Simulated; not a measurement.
Theory: DFT PBE, scalar-relativistic, plane waves, PAW. Cutoff 420 eV, Γ-centred meshes of about 0.25 Å⁻¹ or finer for metals and 0.3 Å⁻¹ for insulators (2π included), Gaussian smearing. No spin polarisation.

These are static total energies at zero pressure.

Compare these two cells of TaAl2O5, each relaxed at this level.

A.

```cif
data_structure
_symmetry_space_group_name_H-M 'C2/m'
_symmetry_Int_Tables_number 12
_cell_length_a 10.6554
_cell_length_b 3.8244
_cell_length_c 8.8649
_cell_angle_alpha 90.000
_cell_angle_beta 97.336
_cell_angle_gamma 90.000
_cell_volume 358.29
loop_
_atom_site_label
_atom_site_type_symbol
_atom_site_symmetry_multiplicity
_atom_site_Wyckoff_symbol
_atom_site_fract_x
_atom_site_fract_y
_atom_site_fract_z
_atom_site_occupancy
Ta1 Ta 4 i 0.54161 0.50000 0.36115 1
Al1 Al 4 i 0.64098 0.50000 0.03655 1
Al2 Al 4 i 0.76360 0.50000 0.73537 1
O1 O 4 i 0.69343 0.00000 0.05756 1
O2 O 4 i 0.58866 0.00000 0.35447 1
O3 O 4 i 0.63479 0.50000 0.58820 1
O4 O 4 i 0.78351 0.00000 0.75291 1
O5 O 4 i 0.97548 0.00000 0.13438 1
```

B.

```cif
data_structure
_symmetry_space_group_name_H-M 'C2/m'
_symmetry_Int_Tables_number 12
_cell_length_a 9.7074
_cell_length_b 3.6812
_cell_length_c 10.1085
_cell_angle_alpha 90.000
_cell_angle_beta 90.985
_cell_angle_gamma 90.000
_cell_volume 361.17
loop_
_atom_site_label
_atom_site_type_symbol
_atom_site_symmetry_multiplicity
_atom_site_Wyckoff_symbol
_atom_site_fract_x
_atom_site_fract_y
_atom_site_fract_z
_atom_site_occupancy
Ta1 Ta 4 i 0.88158 0.00000 0.06377 1
Al1 Al 4 i 0.86948 0.00000 0.44023 1
Al2 Al 4 i 0.80965 0.00000 0.71530 1
O1 O 4 i 0.82698 0.50000 0.04950 1
O2 O 4 i 0.81248 0.50000 0.42919 1
O3 O 4 i 0.95104 0.00000 0.60956 1
O4 O 4 i 0.72957 0.50000 0.74568 1
O5 O 4 i 0.57464 0.50000 0.13419 1
```

Task: Which would you expect to be lower, and how large is the difference?

Result: A is lower, by 33 meV/atom. A has space group C2/m (No. 12), 11.2 Å³/atom and a gap of 0.36 eV on its mesh; B has space group C2/m (No. 12), 11.3 Å³/atom and a gap of 0.28 eV. Counting O atoms around Al and Ta (those within 1.25 times the shortest such distance or 1.15 times the sum of covalent radii; a slash parts the counts of unlike sites), A and B both have Ta 6, Al 5/6. Both come from trial cells of a structure search.

Spin–orbit coupling, which can matter for Ta, is left out. Kohn–Sham gaps at this level usually fall short of measured ones. Small gaps are read on the mesh alone, and bands can cross between its points. With atoms moved at random, A came back. B had no clear such test and can be a saddle point.

Cost: of two of the runs behind this (PBE cell relaxation; inputs of 16 atoms), the shorter took 5.5 min of wall time and the longer 13 min, on one thread of Intel Xeon Platinum 8259CL (Skylake/Cascade Lake). Launch command: `dft run input.yaml --threads 1 --pin off --max-ram 2560MiB --backend cpu --events-out ev --progress --plain --runs-dir out`. The hosts were shared, so the times are rough. The program was a development build.
